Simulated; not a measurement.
# What a trial cell of Be4B relaxes into

All numbers below come from an electronic-structure code, DFT PBE, scalar-relativistic, plane waves, PAW. Cutoff 420 eV, Γ-centred k mesh, Gaussian smearing, no spin polarisation in the final step.

The start is a random cell of Be4B without symmetry, drawn with lower limits on the distances.

```yaml
crystal:
  lattice:
    - [3.76846, 0.00000, 0.00000]
    - [1.57544, 4.76338, 0.00000]
    - [0.16989, -1.02092, 2.59666]
  atoms:
    - { symbol: Be, position: [0.62640, 0.60714, 0.51877] }
    - { symbol: Be, position: [0.14650, 0.13274, 0.03463] }
    - { symbol: Be, position: [0.55796, 0.97244, 0.06518] }
    - { symbol: Be, position: [0.32201, 0.22541, 0.73753] }
    - { symbol: B, position: [0.88925, 0.97529, 0.08983] }
```

Cell and atoms relax at zero pressure; the relaxation can't lower the symmetry of the start. After a coarse first stage the cell is made exact in the group found at 0.06 Å.

Energies over the elements count from the elements' standard structures at the same level, with no empirical corrections.

Problem. Which crystal results?

Solution. It ends in Cm (No. 8). Conventional cell: a = 7.329 Å, b = 2.344 Å, c = 4.850 Å, β = 111.0°. Be on Wyckoff site a (1 atom of the primitive cell) is coordinated by 2 B at 1.94 Å, 6 Be at 2.10–2.17 Å and 2 Be at 2.34 Å; Be on Wyckoff site a (1 atom of the primitive cell) is coordinated by 2 B at 1.98 Å and 10 Be at 2.14–2.41 Å; around Be on Wyckoff site a (1 atom of the primitive cell) lie 3 B at 2.11–2.19 Å and 8 Be at 2.11–2.34 Å; around Be on Wyckoff site a (1 atom of the primitive cell) lie 1 B at 2.08 Å and 10 Be at 2.10–2.41 Å; around B lie 8 Be at 1.94–2.19 Å and 2 B at 2.34 Å.

```
Be B
1.0
     3.66468   -1.17177    0.00000
     3.66468    1.17177    0.00000
    -1.73640    0.00000    4.52870
Be B
4 1
Direct
  0.95170 0.95170 0.54541
  0.28410 0.28410 0.16317
  0.95895 0.95895 0.98437
  0.63522 0.63522 0.39492
  0.63944 0.63944 0.82517
```

Problem. What are its volume, energy, density and gap?

Solution. The volume per atom is 7.78 Å³. The density is 2.00 g/cm³ and the energy over the elements is 0.22 eV/atom. The gap on the 16×16×8 mesh is 0 eV (a metal).

The final run used a 16×16×8 mesh on its 5-atom cell and 0.10 eV smearing. The k mesh leaves about 4 meV/atom of noise in metals. A structure relaxed within its symmetry needn't be a true minimum.

Cost: 2 runs of about 6.7 core-minutes in all, on Arm Neoverse V1 (shared hosts).